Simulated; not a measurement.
All numbers below come from an electronic-structure code, DFT PBE, scalar-relativistic, plane waves, PAW. All cells share a 420 eV cutoff and Γ-centred k meshes spaced at most about 0.3 Å⁻¹ (about 0.25 or finer for metals, 2π included). No spin polarisation.

Each guess is relaxed in cell and atoms at zero pressure, on a coarse mesh first where it starts far from rest and then on a converged one. The steps can't lower the symmetry of the start, but it can rise. Energies are static (0 K, no zero-point motion).

Two unrelaxed guesses for HfHF3:

Guess 1.

```cif
data_structure
_symmetry_space_group_name_H-M 'Pm-3m'
_symmetry_Int_Tables_number 221
_cell_length_a 3.7945
_cell_length_b 3.7945
_cell_length_c 3.7945
_cell_angle_alpha 90.000
_cell_angle_beta 90.000
_cell_angle_gamma 90.000
_cell_volume 54.63
loop_
_atom_site_label
_atom_site_type_symbol
_atom_site_symmetry_multiplicity
_atom_site_Wyckoff_symbol
_atom_site_fract_x
_atom_site_fract_y
_atom_site_fract_z
_atom_site_occupancy
Hf1 Hf 1 a 0.00000 0.00000 0.00000 1
H1 H 1 b 0.50000 0.50000 0.50000 1
F1 F 3 d 0.50000 0.00000 0.00000 1
```

Guess 2.

```cif
data_structure
_symmetry_space_group_name_H-M 'Pm-3m'
_symmetry_Int_Tables_number 221
_cell_length_a 4.0038
_cell_length_b 4.0038
_cell_length_c 4.0038
_cell_angle_alpha 90.000
_cell_angle_beta 90.000
_cell_angle_gamma 90.000
_cell_volume 64.18
loop_
_atom_site_label
_atom_site_type_symbol
_atom_site_symmetry_multiplicity
_atom_site_Wyckoff_symbol
_atom_site_fract_x
_atom_site_fract_y
_atom_site_fract_z
_atom_site_occupancy
Hf1 Hf 1 a 0.00000 0.00000 0.00000 1
H1 H 1 b 0.50000 0.50000 0.50000 1
F1 F 3 c 0.50000 0.00000 0.50000 1
```

Question: Which guess leads to the lower structure, and by how much?

Answer: Guess 1 ends lower, by 1.05 eV/atom. Guess 1: Pm-3m at 10.9 Å³/atom → Pm-3m (cubic perovskite type) at 13.8 Å³/atom; Guess 2: Pm-3m at 12.8 Å³/atom → Pm-3m (cubic perovskite type) at 9.2 Å³/atom. Counting F or H atoms around Hf (for each partner element, those within 1.25 times its shortest distance or 1.15 times the sum of covalent radii, where it is the nearest in units of that sum or under 1.3), the end of guess 1 has Hf 6 and the end of guess 2 has Hf 12. End of guess 1. Conventional cell: a = 4.099 Å. Around Hf lie 6 F at 2.05 Å; around H lie 12 F at 2.90 Å (long against covalent radii, as for large ions); F has 2 Hf at 2.05 Å, 4 H at 2.90 Å and 8 F at 2.90 Å. End of guess 2. Conventional cell: a = 3.589 Å. Hf is surrounded by 12 F at 2.54 Å; H has 6 F at 1.79 Å (long against covalent radii, as for large ions); F is surrounded by 2 H at 1.79 Å, 4 Hf at 2.54 Å and 8 F at 2.54 Å.

Ends held by symmetry can be saddle points. Spin–orbit coupling, which can matter for Hf, is left out. H stands nearly free of neighbours here, and without spin polarisation the energy of such atoms comes out too high. With hydrogen, zero-point motion can shift such differences by 10 meV/atom or more.
